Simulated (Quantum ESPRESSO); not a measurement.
## NbW under changes of volume

One of the cells (13.563 Å³/atom); the others are scaled copies at fixed shape and fractional positions:

```
Nb W
1.0
     2.80065    0.00000    0.00000
    -1.40033    2.42543    0.00000
     0.00000    0.00000    3.99328
Nb W
1 1
Direct
  0.33333 0.66667 0.00000
  0.66667 0.33333 0.50000
```

The cell was built by a generator and needn't be a form met in nature.

| Property | Result |
| --- | --- |
| Program | Quantum ESPRESSO 7.5 |
| Functional | PBE |
| Potentials or basis | SSSP 1.3 efficiency PBE |
| Cutoff | 748 eV |
| Density cutoff | 5987 eV |
| k mesh | 11 × 11 × 7 |
| Occupations | fermi-dirac, width 0.05 eV |
| Spin | no spin polarisation |

```csv
volume (Å³/atom),energy over the lowest point (meV/atom),pressure (GPa)
12.749,903.87,122.5
13.020,707.08,109.8
13.292,530.83,98.2
13.563,373.42,87.5
13.834,?,?
14.105,109.36,68.7
14.377,0.00,60.4
```

**Question.** What does the run at 13.834 Å³/atom give?

**Answer.** Energy over the lowest point 233.40 meV/atom; pressure 77.7 GPa.

Worked out: A Birch-Murnaghan fit of order 3 (a polynomial in V^(-2/3)) to the other rows has no minimum within the range. It gives 233.44 meV/atom at 13.834 Å³/atom, against the run's 233.40, and -dE/dV = 77.9 GPa, against 77.7.

Energies are extrapolated to zero smearing.

Caveats: the cell as given lies far from equilibrium.

Time and hardware: 7 timed runs behind this (PBE single point; inputs of 2 atoms) took 36 to 42 s of wall time each (median 39 s), on one thread of Arm Neoverse V1. Launch command: `OMP_NUM_THREADS=1 pw.x -in pw.in > pw.out`. The hosts were shared with other jobs.
